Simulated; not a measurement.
# Notes on LiVO2

```xyz
8
Lattice="2.7851 0.0000 0.0000 -1.5790 -2.4961 0.0000 0.0000 0.0000 26.0308" Properties=species:S:1:pos:R:3 pbc="T T T"
V     0.7946   -1.1049    8.5000
V     2.1572   -0.3986   13.6213
O     2.2317   -0.3576    9.6416
O    -0.7211   -1.9636   14.7541
O     0.7987   -1.1973   12.4176
O     2.1223   -0.3600   17.5308
Li   -0.7055   -2.0081   11.0428
Li    0.7487   -1.1710   16.1779
```

The numbers come from plane-wave PAW DFT: PBE, with U_eff = 6.4 eV on V d (all-electron-ortho-atomic projectors), dipole correction along c, collinear spin, 420 eV, 8×7×1 (shifted by 0, 0.5, 0 steps) k points, fermi-dirac occupations (width 0.1 eV). Nothing was relaxed.

Magnetic state (reached from a saved solution, and it need not be the lowest): V1 up, V2 down, O6 up.

Question: Metal or insulator?

Answer: It is a metal, with about 2.3 states/eV a cell as the mean within 0.25 eV of the Fermi level, mostly O p (79 %).

Question: Give the spin moments.

Answer: V1 +2.06, V2 -1.51, O6 +1.30 μB of spin moment in small spheres round the atoms, which read low; net size 2.85 μB a cell.

Question: Where is the largest force?

Answer: The largest is on V2: 1.76 eV/Å, components (1.07, 1.09, -0.88). It makes 145° with the line to a nearest neighbour, O4 at 1.93 Å, pointing away from it.

Question: What do density and ELF say about some of the short contacts?

Answer: V–O at 1.92 Å: least valence density 0.72 e/Å³ and ELF 0.17 there. O–Li at 2.05 Å: least valence density 0.15 e/Å³ and ELF 0.04 there. These are pseudo-fields; inside the PAW spheres they differ from the all-electron ones.

Origin: a slab in vacuum, so it need not be a known compound. Caveats: the exchange-correlation potential is rough where the density is thin; another magnetic order, which this cell may not hold, can open a gap; the k mesh is coarse if the cell is a metal; atoms or cell far from equilibrium; stress is the mean over slab and vacuum.

The run behind this (8 atoms in its input) took 69 s of wall time on one thread (processor not recorded). Launch command: `dft run input.yaml --threads 1 --pin off --max-ram 2560MiB --backend cpu --events-out ev --progress --plain --runs-dir out`. The program was a development build.
